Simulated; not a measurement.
# 5 guesses for Zr4H and where they end

Level of theory: DFT PBE, scalar-relativistic, plane waves, PAW. Settings: cutoff 420 eV, Γ-centred meshes spaced at most about 0.3 Å⁻¹, and about 0.25 Å⁻¹ or finer for metals (2π included), Gaussian smearing. No spin polarisation in the final relaxations.

Each guess was relaxed in cell and atoms at zero pressure, within the symmetry of its start. These are static total energies at zero pressure. Coordination counts Zr atoms around H (those within 1.25 times the shortest such distance or 1.15 times the sum of covalent radii, 1.27 where that leaves under three; the shortest distance is added where it exceeds 1.18 times the sum of covalent radii).

```csv
guess,made from,start group,V start (Å³/atom),end group,V end (Å³/atom),coordination at the end,gap on mesh (eV),E over the lowest end (meV/atom)
1,SiF4 type,I-43m,19.4,I-43m,20.6,H 4,0,412
2,MnGa4 type,Im-3m,14.7,?,?,?,?,?
3,Fe4N type,Pm-3m,13.4,Pm-3m,18.8,H 6,0,0
4,SrAl4 type,I4/mmm,18.0,I4/mmm,22.2,H 8 from 3.0 Å,0,1073
5,random cell,P6/mmm,16.1,P6/mmm,24.6,H 12 from 3.2 Å,0,1465
```

Guess 2 as it starts:

```xyz
5
Lattice="-2.6417 2.6417 2.6417 2.6417 -2.6417 2.6417 2.6417 2.6417 -2.6417" Properties=species:S:1:pos:R:3 pbc="T T T"
Zr    1.3208    1.3208   -1.3208
Zr    1.3208   -1.3208    1.3208
Zr   -1.3208    1.3208    1.3208
Zr    1.3208    1.3208    1.3208
H     0.0000    0.0000    0.0000
```

Question: Fill in the missing row: what does this guess relax into, and where does it rank?

Answer: It ends in space group Im-3m (No. 229), with a = 5.831 Å, 19.8 Å³/atom and no gap. It lies 0.71 eV/atom over the lowest end, above guess 1 and below guess 4. Counting Zr atoms around H, this end has H 8 and the lowest (guess 3) has H 6.

```yaml
crystal:
  lattice:
    - [-2.91536, 2.91536, 2.91536]
    - [2.91536, -2.91536, 2.91536]
    - [2.91536, 2.91536, -2.91536]
  atoms:
    - { symbol: Zr, position: [0.00000, 0.00000, 0.50000] }
    - { symbol: Zr, position: [0.00000, 0.50000, 0.00000] }
    - { symbol: Zr, position: [0.50000, 0.00000, 0.00000] }
    - { symbol: Zr, position: [0.50000, 0.50000, 0.50000] }
    - { symbol: H, position: [0.00000, 0.00000, 0.00000] }
```

Energies over the elements count from the elements' standard structures at the same level (H₂ as a molecule), with no fitted energy shifts.

Question: Is the lowest end bound against the elements?

Answer: Yes: its formation energy is −0.10 eV/atom. It lies below the elements, which doesn't yet make it stable against other compounds or structures.

With hydrogen, zero-point motion can shift formation energies by some tens of meV/atom. Cells relaxed within their symmetry can be saddle points. A lower structure may well exist outside this small set. Some structure types and database cells were kept out of the candidates from the start, so a known form may be missing.

Timing: 5 of the runs behind this (PBE cell relaxation; inputs of 5 atoms) took 20 s to 5.4 min of wall time each (median 93 s), on one thread of Arm Neoverse V1. Launch command: `dft run input.yaml --threads 1 --pin off --max-ram 2560MiB --backend cpu --events-out ev --progress --plain --runs-dir out`. The hosts were shared, so the times are rough. The program was a development build.
